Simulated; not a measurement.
**Ca started on a Mg site and Ca started on a Mg site, 5.16 Å apart on the ideal sites in rocksalt MgO, 64 atoms, charge 0**

Level of theory: DFT, PBEsol, PAW, plane waves.

Command:

```sh
dft run in.yaml --threads 7 --pin off --max-ram 13300MiB --runs-dir r --events-out ev --progress --plain
```

The input less its lattice and atoms:

```yaml
crystal:
  symmetry: { detect: false }
kpoints:
  mp_grid: { grid: [1, 1, 1], shift: [0.25, 0.25, 0.25] }
hamiltonian:
  xc: pbesol
scf:
  occupations: { method: fermi_dirac, width: 0.01 }
relax:
  f_tol: 0.03
  max_steps: 80
  escape_saddle: false
  adjacent_minimum: "off"
output:
  forces: true
  eigenvalues: true
  populations: true
```

Start:

```xyz
64
Lattice="8.4288 0.0000 0.0000 0.0000 8.4288 0.0000 0.0000 0.0000 8.4288" Properties=species:S:1:pos:R:3 pbc="T T T"
O     2.0924    0.0221    0.0334
O     2.0990    0.0105    4.2036
O     2.1094    4.1967    0.0179
O     2.0994    4.2294    4.2201
O     6.3237    8.4225    8.4098
O     6.2893    0.0178    4.2196
O     6.3008    4.2227    8.3941
O     6.3194    4.2247    4.1906
O     0.0095    2.1018    0.0004
O     0.0246    2.1016    4.1973
O     8.4246    6.3155    0.0021
O     8.4288    6.3337    4.2332
O     4.2133    2.1174    0.0113
O     4.2009    2.1273    4.2207
O     4.2401    6.3196    0.0112
O     4.2084    6.2946    4.2107
O     0.0115    0.0042    2.1212
O     8.4139    8.4246    6.3092
O     8.4008    4.2212    2.1278
O     8.4020    4.1824    6.3378
O     4.2409    8.4116    2.0928
O     4.1741    0.0217    6.3374
O     4.2084    4.2406    2.1161
O     4.2117    4.2173    6.3354
O     2.0977    2.1263    2.1196
O     2.0863    2.0792    6.3369
O     2.1151    6.3173    2.0852
O     2.0995    6.3394    6.3195
O     6.3019    2.1161    2.0671
O     6.3117    2.1202    6.3058
O     6.3091    6.3335    2.1078
O     6.3252    6.3055    6.3302
Mg    0.0014    0.0258    8.3949
Mg    8.4116    8.3966    4.2181
Mg    0.0362    4.2053    0.0129
Mg    8.4063    4.2162    4.1951
Mg    4.2180    0.0227    8.4013
Mg    4.1896    8.4283    4.1793
Mg    4.2075    4.2258    0.0152
Mg    2.0850    2.0982    4.1854
Mg    2.0976    6.3097    8.4274
Mg    2.0927    6.2895    4.2013
Mg    6.3095    2.0917    0.0212
Mg    6.3123    2.0805    4.2283
Mg    6.2998    6.3485    8.4119
Mg    6.3090    6.3434    4.2303
Mg    2.1291    8.3742    2.1142
Mg    2.0859    8.4272    6.3225
Mg    2.1139    4.2255    2.1421
Mg    2.1121    4.2677    6.3248
Mg    6.3129    0.0071    2.0910
Mg    6.3162    8.4232    6.3098
Mg    6.3118    4.2050    2.1243
Mg    6.3506    4.1924    6.2997
Mg    0.0078    2.1375    2.0909
Mg    8.3952    2.0724    6.3207
Mg    8.4252    6.3112    2.1017
Mg    0.0240    6.3395    6.3137
Mg    4.2128    2.1241    2.1187
Mg    4.1946    2.1164    6.3258
Mg    4.2289    6.2731    2.1111
Mg    4.2085    6.3004    6.3361
Ca    4.2030    4.2183    4.1895
Ca    2.1191    2.0907    0.0063
```

Steps:

```json
{"step": "start", "energy less the first (eV)": "0.000", "largest force component (eV/Å)": "2.716"}
{"step": "1", "energy less the first (eV)": "-1.493", "largest force component (eV/Å)": "0.901"}
{"step": "2", "energy less the first (eV)": "-1.871", "largest force component (eV/Å)": "0.089"}
{"step": "3", "energy less the first (eV)": "-1.878", "largest force component (eV/Å)": "0.003"}
```

A structure on the way, about -1.49 eV from the start:

```
O Mg Ca
1.0
     8.42881    0.00000    0.00000
     0.00000    8.42881    0.00000
     0.00000    0.00000    8.42881
O Mg Ca
32 30 2
Direct
  0.24813 0.99376 0.00191
  0.25047 0.00033 0.49805
  0.24888 0.50741 0.00027
  0.24202 0.50262 0.49929
  0.74988 0.99925 0.99868
  0.74836 0.00096 0.50139
  0.74786 0.50041 0.99903
  0.75752 0.50020 0.49890
  0.99243 0.24942 0.00109
  0.00112 0.24989 0.49932
  0.99949 0.74968 0.99969
  0.00000 0.75186 0.50130
  0.50707 0.24973 0.00032
  0.49906 0.24336 0.49950
  0.50145 0.74939 0.99987
  0.49919 0.75586 0.49922
  0.99860 0.99935 0.25155
  0.99983 0.00078 0.74933
  0.99830 0.50011 0.25098
  0.99744 0.49890 0.75047
  0.50027 0.99936 0.24990
  0.49816 0.00085 0.75260
  0.49985 0.50305 0.24339
  0.49809 0.49990 0.75788
  0.24937 0.25292 0.25816
  0.24961 0.24663 0.74287
  0.24973 0.75007 0.24920
  0.24815 0.75032 0.75060
  0.74817 0.25024 0.24750
  0.75066 0.25127 0.74872
  0.74853 0.75064 0.24994
  0.74920 0.75005 0.74967
  0.99907 0.00149 0.99817
  0.99989 0.99793 0.49976
  0.00103 0.50020 0.99973
  0.99835 0.50014 0.49783
  0.50055 0.00040 0.99843
  0.49848 0.99975 0.49785
  0.50013 0.50097 0.00033
  0.24651 0.24818 0.49809
  0.24845 0.74992 0.00097
  0.24796 0.74849 0.49951
  0.74868 0.24913 0.00281
  0.74983 0.24619 0.50202
  0.74763 0.75148 0.99792
  0.74931 0.75194 0.50087
  0.24958 0.99500 0.25030
  0.25017 0.99894 0.74807
  0.25020 0.50205 0.25172
  0.24869 0.50364 0.74905
  0.74741 0.99977 0.24905
  0.75032 0.00006 0.74963
  0.75076 0.49890 0.25161
  0.75292 0.49877 0.75094
  0.00023 0.25136 0.25031
  0.99822 0.24897 0.74977
  0.99836 0.74896 0.24842
  0.00065 0.75228 0.74924
  0.50043 0.25089 0.25013
  0.49990 0.24954 0.74948
  0.50121 0.74725 0.24859
  0.49897 0.74810 0.75145
  0.49968 0.49983 0.49899
  0.25051 0.24907 0.99962
```

End:

```
O Mg Ca
1.0
     8.42881    0.00000    0.00000
     0.00000    8.42881    0.00000
     0.00000    0.00000    8.42881
O Mg Ca
32 30 2
Direct
  0.24889 0.98819 0.99990
  0.24745 0.99826 0.49988
  0.24690 0.51229 0.99985
  0.23706 0.50246 0.49989
  0.75001 0.99789 0.99987
  0.75148 0.99935 0.49986
  0.75111 0.50191 0.99984
  0.76116 0.50047 0.49983
  0.98762 0.24948 0.99991
  0.99767 0.24804 0.49988
  0.99730 0.75059 0.99987
  0.99878 0.75207 0.49987
  0.51172 0.24749 0.99985
  0.50188 0.23764 0.49989
  0.50132 0.75169 0.99985
  0.49988 0.76175 0.49983
  0.99959 0.00017 0.24925
  0.99959 0.00017 0.75052
  0.99938 0.49990 0.24780
  0.99935 0.49990 0.75193
  0.49932 0.99995 0.24781
  0.49932 0.99994 0.75193
  0.49902 0.49960 0.23775
  0.49898 0.49956 0.76194
  0.24978 0.25035 0.26198
  0.24979 0.25037 0.73780
  0.24946 0.74999 0.25193
  0.24946 0.75001 0.74780
  0.74941 0.25005 0.25193
  0.74942 0.25005 0.74781
  0.74920 0.74978 0.25047
  0.74918 0.74977 0.74922
  0.99679 0.99736 0.99988
  0.99915 0.99974 0.49987
  0.99677 0.50288 0.99987
  0.99904 0.50033 0.49987
  0.50231 0.99735 0.99987
  0.49974 0.99963 0.49986
  0.50236 0.50293 0.99984
  0.24641 0.24700 0.49989
  0.24904 0.75030 0.99985
  0.24648 0.75259 0.49986
  0.74974 0.24961 0.99987
  0.75201 0.24707 0.49986
  0.74962 0.75021 0.99986
  0.75200 0.75258 0.49984
  0.24921 0.99729 0.25233
  0.24921 0.99730 0.74741
  0.24636 0.50299 0.24986
  0.24639 0.50297 0.74986
  0.74975 0.99962 0.24986
  0.74973 0.99963 0.74986
  0.75207 0.50016 0.24739
  0.75206 0.50016 0.75231
  0.99672 0.24978 0.25234
  0.99671 0.24980 0.74742
  0.99904 0.75034 0.24986
  0.99904 0.75032 0.74987
  0.50240 0.24695 0.24987
  0.50240 0.24696 0.74987
  0.49957 0.75265 0.24739
  0.49957 0.75265 0.75231
  0.49919 0.49978 0.49984
  0.24959 0.25017 0.99988
```

The run converged.

Time: 25 s of wall time on 7 threads of a Neoverse-V2 processor, on a host shared with other runs; peak host memory 1.5 GiB.

Task: How much energy did the relaxation gain, and which atom moved most?

Result: 1.88 eV in 3 steps, from a start with small random displacements; atom 14 (O) moved 0.13 Å, the median atom 0.04 Å (drift of the whole cell removed).

The one k point has no symmetry partners, which can distort the end along one axis.
